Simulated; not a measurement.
Input

```yaml
crystal:
  lattice:
    - [2.8768817805, 0.0, 0.0]
    - [-1.4384408902, 2.4914527056, 0.0]
    - [0.0, 0.0, 4.8123409769]
  atoms:
    - { symbol: Au, position: [0.3333333333, 0.6666666667, 0.25] }
    - { symbol: Au, position: [0.6666666667, 0.3333333333, 0.75] }
hamiltonian:
  xc: lda
  pseudopotentials:
    kind: paw
    paw:
      Au: "pseudopotentials/Au.paw"
basis:
  ecutwfc: 420
  fft_grid_basis: typed
kpoints:
  mp_grid: { grid: [14, 14, 8], shift: [0, 0, 0] }
magnetization:
  spin_polarized: false
scf:
  occupations: { method: fermi_dirac, width: 0.1 }
  lower_state_search: "off"
output:
  stress: true
```

Terminal output

```
Warning: the record states the generating functional pbe (its physics header spells it `PBE`), which answers neither for hamiltonian.xc's functional nor for the lda family's — results may be inconsistent (PPs are generated against a specific XC)
Engine: dft, aarch64-unknown-linux-gnu
Pseudopotentials: kind: paw
Pseudopotential: Au, paw, valence charge 19, recommended cutoff 420 eV (normal) 
Functional definition: SPW92
  exchange = slater_x
  correlation = pw_c
Crystal: 2 atoms, lattice volume = 34.493 Å³
Basis set: ecut = 420 eV, 701 PW (Γ)
Bands: 23, of which v1, the nominal top of the filled ones, is band 19 counted from 1 (18 counted from 0)
Symmetry: 24 space group operations
Space group: P63/mmc (ITA 194), of the structure as read, at distance tolerance 3.3e-5 Å
k-points: 120 of 1568
Non-local potential: Au, projectors of the file, l = 0: 3, l = 1: 2, l = 2: 2, l = 3: 1
PAW form: soft (Blöchl's): semilocal exchange-correlation on the pseudo side does not see the compensation charge
PAW frozen core: Au, regenerated for the run's functional, and the local potential with it (the file was generated under x = pbe(κ = 0.804, μ = 0.2195149727645171), c = pbe(β = 0.06672455060314922))
PAW one-centre angular grid: Au, 590 points (default); XC on 64 Gauss nodes
Initial density: superposition of atomic densities (neutral atoms: chi_scale 0, normalization atom), corrected by the library's trained network
Initial wavefunctions: pseudopotential atomic-orbital guess
Functional: x = slater, c = lda
SCF iter   1: F=—  HF=-25729.874089 eV  |F-HF|=—  |Δ(HF+E_count)|=         —  Δρ=8.65e-3  dr2=1.72e-2  ethr=1.77e-3  ⟨swp⟩=4.5  Hψ=10261  notcnv=0
SCF iter   2: F=—  HF=-25729.870636 eV  |F-HF|=—  |Δ(HF+E_count)|=   3.45e-3  Δρ=4.10e-3  dr2=3.12e-3  ethr=4.53e-5  ⟨swp⟩=1.9  Hψ=4954  notcnv=0
SCF iter   3: F=—  HF=-25729.869561 eV  |F-HF|=—  |Δ(HF+E_count)|=   1.08e-3  Δρ=7.00e-4  dr2=5.70e-5  ethr=8.20e-6  ⟨swp⟩=2.0  Hψ=3633  notcnv=0
SCF iter   4: F=—  HF=-25729.869563 eV  |F-HF|=—  |Δ(HF+E_count)|=   2.32e-6  Δρ=9.15e-5  dr2=1.23e-6  ethr=1.50e-7  ⟨swp⟩=2.2  Hψ=4477  notcnv=0
iter 5 did not close the SCF: its close was put off for the readings that it lacked (scf_convergence_deferred on its scf_iter line)
SCF iter   5: F=-25729.869564 eV  HF=-25729.869564 eV  |F-HF|=1.43e-8  |Δ(HF+E_count)|=   1.16e-7  Δρ=1.22e-5  dr2=4.49e-8  ethr=3.23e-9  ⟨swp⟩=2.9  Hψ=5672  notcnv=0
SCF iter   6: F=-25729.869564 eV  HF=-25729.869564 eV  |F-HF|=1.71e-10  |Δ(HF+E_count)|=  5.49e-10  Δρ=1.74e-6  dr2=8.55e-10  ethr=1.18e-10  ⟨swp⟩=1.3  Hψ=8963  notcnv=0
SCF 1 converged in 6 iterations: F = -25729.869564 eV  dr2 = 8.55e-10
SCF converged after 6 iterations
Free energy (F): -25729.869564 eV
Harris-Foulkes:  -25729.869564 eV  (|F-HF|=1.71e-10)
Internal energy: -25729.844052 eV  (E = F + TS)
E sigma→0 (E₀):  -25729.856808 eV
Entropy (-TS):   -0.025512 eV (-12.756 meV/atom)
Fermi energy:    19.884081 eV
--- Per-component energies (eV) ---
  E_band       = -439.508284
  E_kinetic    = 1209.281193
  E_local      = -3457.122843  (includes V_loc(G=0)·N_el)
  E_nonlocal   = 162.785958
  E_hartree    = 1464.604335
  E_xc         = -453.082115
  E_vxc        = -549.580555  (∫ρ·V_xc dr)
  E_paw        = -18846.822752  (= ΣΔE_a)
  E_vpaw       = -734.084855  (= ΣTr[D̂ρ^β])
  E_aug_tail   = 0.002635  (compensation charges beyond the density's cutoff)
  E_ewald      = -5810.535898
  E_core_change = 1.045435  (= ΣΔE_core)
  E_smearing   = -0.025512  (= −TS)
  E_closure    = -0.000000  (closes the sum)
  Σ components = -25729.869564   (vs F -25729.869564, Δ=0.00e0)
--- Stress (GPa, compression-positive) ---
       -6.828040      -0.000000      -0.000000
        0.000000      -6.828040      -0.000000
       -0.000000      -0.000000      -6.270365
  P = ⅓ Tr σ = -6.6421 GPa (-66.421 kbar)
```

Run time: the run behind this (2 atoms in its input) took 2.2 s of wall time on 2 threads of Arm Neoverse V1. The host was shared, and the program was a development build.
